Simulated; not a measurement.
Method: DFT PBE, scalar-relativistic, plane waves, PAW. Settings: cutoff 420 eV, Γ-centred meshes spaced at most about 0.3 Å⁻¹, and about 0.25 Å⁻¹ or finer for metals (2π included), Gaussian smearing. No spin polarisation in the final relaxations.

Temperature and zero-point effects are left out.

Two forms of Al3Pd2 were relaxed alike.

A.

```
CELL_PARAMETERS angstrom
4.59965 0.00000 0.00000
0.00000 4.59965 0.00000
0.00000 0.00000 7.34714
ATOMIC_POSITIONS crystal
Al 0.00000 0.00000 0.67204
Al 0.00000 0.00000 0.32796
Al 0.00000 0.00000 0.00000
Pd 0.00000 0.50000 0.00000
Pd 0.50000 0.00000 0.00000
```

B.

```
CELL_PARAMETERS angstrom
3.20327 0.00000 0.00000
0.00000 3.20327 0.00000
0.00000 0.00000 8.10006
ATOMIC_POSITIONS crystal
Al 0.00000 0.00000 0.00000
Al 0.50000 0.00000 0.60491
Al 0.00000 0.50000 0.39509
Pd 0.50000 0.00000 0.25320
Pd 0.00000 0.50000 0.74680
```

Question: Which form is favoured at zero pressure, and by what margin per atom?

Answer: B is lower, by 1.30 eV/atom. A has space group P4/mmm (No. 123), 31.1 Å³/atom and no gap on its mesh; B has space group P-4m2 (No. 115), 16.6 Å³/atom and no gap. Counting all near atoms (those within 1.25 times the shortest distance at each site; a plus sign parts nearer from farther groups; a slash parts the counts of unlike sites), A has Al 2/6, Pd 2 and B has Al 4+4/4+5, Pd 7. The denser one is the lower, and pressure would at first widen the difference. In A, Al on a site of symmetry 4mm has 2 Al at 2.41–2.53 Å; around Al on a site of symmetry 4/mmm lie 4 Pd at 2.30 Å and 2 Al at 2.41 Å; around Pd lie 2 Al at 2.30 Å. In B, Al on a site of symmetry -4m2 is surrounded by 4 Pd at 2.60 Å; Al on a site of symmetry 2mm has 4 Pd at 2.54 Å, 4 Al at 2.83 Å and 1 Pd at 2.85 Å; Pd has 6 Al at 2.54–2.60 Å, 1 Al at 2.85 Å and 4 Pd at 3.20 Å. Both come from invented guesses.

Cells relaxed within their symmetry can be saddle points.

Of two of the runs behind this (PBE cell relaxation; inputs of 5 atoms), the shorter needed 1.8 min of wall time and the longer 2.6 min, on one thread of Intel Xeon at 2.5 GHz (Skylake/Cascade Lake). Launch command: `dft run input.yaml --threads 1 --pin off --max-ram 2560MiB --backend cpu --events-out ev --progress --plain --runs-dir out`. The hosts were shared with other jobs. The program was a development build.
